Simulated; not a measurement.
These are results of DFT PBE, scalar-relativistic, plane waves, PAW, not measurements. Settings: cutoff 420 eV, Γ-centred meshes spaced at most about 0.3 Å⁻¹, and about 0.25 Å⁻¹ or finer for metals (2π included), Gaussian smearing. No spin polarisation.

Each guess is relaxed in cell and atoms at zero pressure, on a coarse mesh first where it starts far from rest and then on a converged one. The steps can't lower the symmetry of the start, but it can rise. Energies are static (0 K, no zero-point motion).

Two unrelaxed guesses for Te5Pd:

A.

```
CELL_PARAMETERS angstrom
0.00000 4.55233 4.55233
4.55233 0.00000 4.55233
4.55233 4.55233 0.00000
ATOMIC_POSITIONS crystal
Te 0.12500 0.62500 0.62500
Te 0.62500 0.62500 0.62500
Te 0.62500 0.12500 0.62500
Te 0.62500 0.62500 0.12500
Te 0.25000 0.25000 0.25000
Pd 0.00000 0.00000 0.00000
```

B.

```
CELL_PARAMETERS angstrom
5.83489 0.00000 0.00000
0.00000 5.83489 0.00000
0.00000 0.00000 5.83489
ATOMIC_POSITIONS crystal
Te 0.76082 0.76082 0.76082
Te 0.23918 0.23918 0.76082
Te 0.23918 0.76082 0.23918
Te 0.76082 0.23918 0.23918
Te 0.50000 0.50000 0.50000
Pd 0.00000 0.00000 0.00000
```

Question: Where do they end, and which end is lower?

Answer: B ends lower, by 184 meV/atom. A: F-43m at 31.4 Å³/atom → F-43m at 28.9 Å³/atom; B: P-43m at 33.1 Å³/atom → P-43m at 40.8 Å³/atom. Counting Te atoms around Pd (those within 1.25 times the shortest such distance or 1.15 times the sum of covalent radii, 1.27 where that leaves under three; the shortest distance is added where it exceeds 1.18 times the sum of covalent radii), the end of A has Pd 16 from 3.7 Å and the end of B has Pd 4. The end of B holds Te–Te units of three or more atoms (shortest 2.86 Å); in the end of A the shortest Te–Te distance is 3.13 Å, near bonding range too. End of A. Conventional cell: a = 8.855 Å. Around Te on a site of symmetry 3m lie 6 Te at 3.13 Å, 3 Te at 3.67 Å and 3 Pd at 3.67 Å; Te on a site of symmetry -43m is surrounded by 12 Te at 3.67 Å and 4 Pd at 3.83 Å; Pd is surrounded by 16 Te at 3.67–3.83 Å. End of B. Conventional cell: a = 6.258 Å. Te on a site of symmetry 3m is surrounded by 1 Pd at 2.56 Å and 1 Te at 2.86 Å; around Te on a site of symmetry -43m lie 4 Te at 2.86 Å; Pd has 4 Te at 2.56 Å.

Ends held by symmetry can be saddle points. Neither end is the lowest form computed: that has space group R32 (No. 155) and lies 0.38 eV/atom below the better end. Even the lowest of the cells shown lies +0.46 eV/atom against the elements. Spin–orbit coupling, which can matter for Te, is left out. Some candidate types were left out of the draw beforehand, so a known form may be missing.
